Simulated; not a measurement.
## Charge transition levels of Sb started on an O site in cubic perovskite BaZrO3

Supercell of 40 atoms (a = 8.362 Å, b = 8.362 Å, c = 8.362 Å, α = 90.00°, β = 90.00°, γ = 90.00°), the single k point (¼, ¼, ¼) without its symmetry partners, the program with PAW and plane waves, without spin–orbit coupling. Each charge state was relaxed with PBEsol; other functionals are single points on PBEsol atoms; where several starts ran, each row takes the lowest. The valence top and gap of the host come from its small cell on a dense mesh, with the band extrema sought between the mesh points, lined up by the mean potential. Energies hold the monopole and alignment terms (assumed dielectric constant 40) and put the Fermi level at the host's valence top.

PBEsol (host gap 3.17 eV):

| charge | energy less that of q = 0 (eV) | moment (μB) | nearest atoms to the placed atom or the middle of the vacant sites (Å) |
| --- | --- | --- | --- |
| 0 | 0.000 | 1.0 | Zr 2.54, Zr 2.54, O 2.92, O 2.97, Ba 3.08, Ba 3.09 |
| −1 | 2.824 | 0 (no spin) | Zr 2.51, Zr 2.51, Ba 3.00, Ba 3.06, O 3.14, O 3.15 |

(1) Where do the PBEsol transition levels lie? A level (q/q′) is [E(q′) − E(q)]/(q − q′).

HSE06 (host gap 4.74 eV):

| charge | energy less that of q = 0 (eV) | moment (μB) | nearest atoms to the placed atom or the middle of the vacant sites (Å) |
| --- | --- | --- | --- |
| 0 | 0.000 | 1.0 | Zr 2.54, Zr 2.54, O 2.92, O 2.97, Ba 3.08, Ba 3.09 |
| −1 | 3.805 | 0 (no spin) | Zr 2.51, Zr 2.51, Ba 3.00, Ba 3.06, O 3.14, O 3.15 |

(2) Where do the HSE06 transition levels lie? A level (q/q′) is [E(q′) − E(q)]/(q − q′).

(3) By HSE06 the formation energies against the elements at the valence top are 12.39 eV (q = 0), 16.19 eV (q = −1). Which of these states is stable with the Fermi level 2.37 eV above the valence top?

Semilocal functionals tend to spread a hole or an electron that a hybrid traps, and a hybrid on PBEsol atoms lacks the distortion that traps it.

The ideal cubic host may itself distort around the defect, which enters these energies.

## Answers

(1) Among the charges computed, from the valence top: (0/−1) at 2.82 eV.

(2) Among the charges computed, from the valence top: (0/−1) at 3.81 eV.

(3) E(q) + q·E_F gives 12.39 eV (q = 0), 13.82 eV (q = −1), so q = 0 (charges beyond the list could lie lower).

Both functionals put the acceptor level high in the gap, at 2.82 eV in PBEsol and 3.81 eV in HSE06, so Sb on the oxygen site is a deep acceptor that would not supply free holes. The likely reason is orbital energy: antimony is much less electronegative than oxygen, so its 5p states lie well above the O 2p valence band. By formal electron count the neutral defect is Sb²⁻ with one 5p hole, which fits its moment of 1.0 μB, and the added electron completes the Sb³⁻ shell.

The Zr–Sb contacts of 2.54 Å are short for such a large anion, which suggests strong compression. Together with the loss of strong Zr–O bonding, this probably explains the neutral formation energy of 12.39 eV, and it agrees with antimony's usual role as a cation in oxides. Filled 5p states so far above the valence band could also release electrons, so the neutral state's preference over −1 at mid-gap does not establish it as the ground charge state.

Wall-clock times: PBEsol single point (7 runs), 1.1 to 9.9 s each on 2 to 8 threads, plus one NVIDIA GB300 GPU for 2 of the runs; HSE06 single point (9 runs), 3.9 s to 14 min each on 2 to 8 threads, plus one NVIDIA GB300 or H100 GPU for 4 of the runs; PBEsol relaxation (2 runs, 40 atoms), 47 to 71 s each on one NVIDIA H100 GPU, with 2 threads. They ran on 2 to 8 threads of AMD EPYC 7R13 or Arm Neoverse V2 (where recorded), plus one NVIDIA GB300 or H100 GPU for 8 of the runs. The times give a sense of scale, and aren't a controlled comparison. Some machines were shared with other jobs. The program was a development build.
